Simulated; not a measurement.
Method: DFT PBE, scalar-relativistic, plane waves, PAW. All cells share a 420 eV cutoff and Γ-centred k meshes spaced about 0.3 Å⁻¹ or finer (0.25 for metals, 2π included). No spin polarisation in the final relaxations.

Temperature and zero-point effects are left out. All come from trial cells, and lower structures may exist.

Question: Order these relaxed structures of Cu3C by energy, lowest first, with the energy over the lowest of them.
1.

```xyz
8
Lattice="3.1860 -2.3734 0.0000 3.1860 2.3734 0.0000 0.0000 0.0000 5.8282" Properties=species:S:1:pos:R:3 pbc="T T T"
Cu    1.9341   -0.5728    4.3711
Cu    4.4380   -0.5728    4.3711
Cu    0.0000    0.0000    0.0000
Cu    0.0000    0.0000    2.9141
Cu    1.9341    0.5728    1.4570
Cu    4.4380    0.5728    1.4570
C     3.1860   -0.9916    1.4570
C     3.1860    0.9916    4.3711
```

2.

```xyz
4
Lattice="2.2727 1.3121 2.6554 -2.2727 1.3121 2.6554 0.0000 -2.6242 2.6554" Properties=species:S:1:pos:R:3 pbc="T T T"
Cu    0.8009   -1.3872    3.9830
Cu    0.8009    1.3872    3.9830
Cu   -1.6018    0.0000    3.9830
C     0.0000    0.0000    0.0000
```

3.

```xyz
4
Lattice="3.8376 0.0000 0.0000 0.0000 3.8376 0.0000 0.0000 0.0000 3.8376" Properties=species:S:1:pos:R:3 pbc="T T T"
Cu    1.9188    0.0000    0.0000
Cu    0.0000    1.9188    0.0000
Cu    0.0000    0.0000    1.9188
C     0.0000    0.0000    0.0000
```

Answer: 3 (0 meV/atom), 1 (68 meV/atom), 2 (141 meV/atom). Forms: 3 anti-ReO3 type, Pm-3m; 1 Cmcm; 2 R32. Counting Cu atoms around C (those within 1.25 times the shortest such distance or 1.15 times the sum of covalent radii): cell 3 has C 6; cell 1 has C 6; cell 2 has C 6. Even the lowest lies +0.56 eV/atom against the elements.

A magnetic state wasn't ruled out in cells without spin, among them Pm-3m, R32. The Pm-3m cell has imaginary phonons, to 109i cm⁻¹ on its k mesh, which in a cell without a gap can be an artefact. Without a clear test, and held by symmetry: Cmcm and R32.

Some structure types and database cells were kept out of the candidates from the start, so a known form may be missing.

Cost: 6 of the runs behind this (PBE cell relaxation; inputs of 4 to 8 atoms) took 6.2 s to 5.2 min of wall time each (median 52 s), on one thread of Arm Neoverse V1. Launch command: `dft run input.yaml --threads 1 --pin off --max-ram 2560MiB --backend cpu --events-out ev --progress --plain --runs-dir out`. The hosts were shared, and the program was a development build.
